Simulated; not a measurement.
Input and command of a calculation (plane waves; scalar-relativistic PAW potentials unless the input names others):

```yaml
crystal:
  lattice:
    - [3.0374169958, 0.0, 0.0]
    - [-1.5187084979, 2.6304802803, 0.0]
    - [0.0, 0.0, 30.0]
  atoms:
    - { symbol: Nb, position: [0.3333333333, 0.6666666667, 0.5403772076] }
    - { symbol: Nb, position: [0.6666666667, 0.3333333333, 0.4596227924] }
    - { symbol: C, position: [0.0, 0.0, 0.5] }
  periodic: [true, true, false]
basis:
  ecutwfc: 420
kpoints:
  mp_grid: { grid: [15, 15, 1] }
hamiltonian:
  xc: pbe
  dispersion: d3bj
  hubbard: { sites: [{ species: Nb, l: d, u_eff: 1.0 }], double_counting: amf }
scf:
  occupations: { method: gaussian, width: 0.1 }
  lower_state_search: light
output:
  forces: true
  eigenvalues: true
  stress: true
```

```bash
dft run input.yaml --threads 1 --pin off --max-ram 3072MiB --backend cpu --events-out ev --progress --plain --runs-dir out
```

Abridged log:
```
Basis set: ecut = 420 eV, 4637 PW (Γ), exchange–correlation on 48×48×432 points (8 copies of the dense FFT grid, shifted against one another)
Bands: 19, of which v1, the nominal top of the filled ones, is band 15 counted from 1 (14 counted from 0)
Symmetry: 12 space group operations
k-points: 27 of 225
SCF iter   1: F=—  HF=-9361.429642 eV  |F-HF|=—  |Δ(HF+E_count)|=         —  Δρ=6.95e-2  dr2=2.79e1  ethr=3.10e-3  ⟨swp⟩=12.1  Hψ=4365  notcnv=0
SCF iter   2: F=—  HF=-9356.817650 eV  |F-HF|=—  |Δ(HF+E_count)|=    4.61e0  Δρ=4.63e-2  dr2=6.60e0  ethr=3.10e-3  ⟨swp⟩=5.4  Hψ=1918  notcnv=0
SCF iter   3: F=—  HF=-9355.556607 eV  |F-HF|=—  |Δ(HF+E_count)|=    1.26e0  Δρ=9.20e-3  dr2=4.22e-1  ethr=3.10e-3  ⟨swp⟩=3.5  Hψ=1322  notcnv=0
SCF iter   4: F=—  HF=-9355.477650 eV  |F-HF|=—  |Δ(HF+E_count)|=   7.90e-2  Δρ=2.42e-3  dr2=1.25e-2  ethr=1.41e-3  ⟨swp⟩=3.5  Hψ=1275  notcnv=0
SCF iter   5: F=—  HF=-9355.477447 eV  |F-HF|=—  |Δ(HF+E_count)|=   2.03e-4  Δρ=1.04e-3  dr2=2.84e-3  ethr=4.16e-5  ⟨swp⟩=3.6  Hψ=1238  notcnv=0
SCF iter   6: F=—  HF=-9355.477456 eV  |F-HF|=—  |Δ(HF+E_count)|=   8.67e-6  Δρ=2.82e-4  dr2=1.67e-4  ethr=9.46e-6  ⟨swp⟩=3.3  Hψ=938  notcnv=0
SCF iter   7: F=—  HF=-9355.477469 eV  |F-HF|=—  |Δ(HF+E_count)|=   1.30e-5  Δρ=8.05e-5  dr2=2.64e-5  ethr=5.56e-7  ⟨swp⟩=3.6  Hψ=1193  notcnv=0
SCF iter   8: F=—  HF=-9355.477605 eV  |F-HF|=—  |Δ(HF+E_count)|=   1.36e-4  Δρ=3.37e-5  dr2=2.74e-6  ethr=8.81e-8  ⟨swp⟩=3.6  Hψ=1070  notcnv=0
SCF iter   9: F=—  HF=-9355.477607 eV  |F-HF|=—  |Δ(HF+E_count)|=   2.09e-6  Δρ=9.80e-6  dr2=2.46e-7  ethr=9.14e-9  ⟨swp⟩=3.7  Hψ=1204  notcnv=0
SCF iter  10: F=-9355.477607 eV  HF=-9355.477607 eV  |F-HF|=6.62e-8  |Δ(HF+E_count)|=   1.09e-7  Δρ=3.54e-6  dr2=3.42e-8  ethr=3.33e-10  ⟨swp⟩=13.3  Hψ=3998  notcnv=0
SCF 1 converged in 10 iterations: F = -9355.477607 eV  dr2 = 3.42e-8
SCF converged after 10 iterations
Free energy (F): -9355.477607 eV
Harris-Foulkes:  -9355.477607 eV  (|F-HF|=6.62e-8)
Internal energy: -9355.459155 eV  (E = F + TS)
E sigma→0 (E₀):  -9355.468381 eV
Entropy (-TS):   -0.018452 eV (-6.151 meV/atom)
Fermi energy:    -4.548543 eV
  E_disp       = -1.001577  (pairwise vdW)
DFT+U double counting: amf (around mean field; hamiltonian.hubbard.double_counting)
--- Forces (eV/Å), atoms counted from 1 ---
  atom   1  Nb     0.00000000     0.00000000     0.03697189
  atom   2  Nb     0.00000000     0.00000000    -0.03697189
  atom   3  C      0.00000000     0.00000000     0.00000000
--- 2D stress c σ (N/m, compression-positive) ---
        5.560859       0.000000       0.000000
        0.000000       5.560859       0.000000
        0.000000       0.000000       0.000000
  P = ½ c Tr σ = 5.5609 N/m
  the weakly bound empty levels are not read free of the cell's end (hubbard_term)
Occupation matrices written to <dir>
```

Apart from outputs, empty bands and the relaxation, which only the reference makes, the input differs from a reference run on usual settings in scf.lower_state_search: not typed → "light"; hamiltonian.hubbard: not typed → {"sites": [{"species": "Nb", "l": "d", "u_eff": 1.0}], "double_counting": "amf"}. The reference, at the same geometry, ended its own course with largest force 0.001 eV/Å, no gap on the mesh. This run converged in 10 SCF iterations with an energy at zero smearing 8.43 meV/atom below the reference's (the Hamiltonian itself differs), largest force 0.037 eV/Å, no gap on the mesh.

Of two timed runs behind this (inputs of 3 atoms), the shorter took 12 s of wall time and the longer 39 s, on one thread (processor not recorded). Among them: PBE+D3(BJ) relaxation, 39 s. The program was a development build.
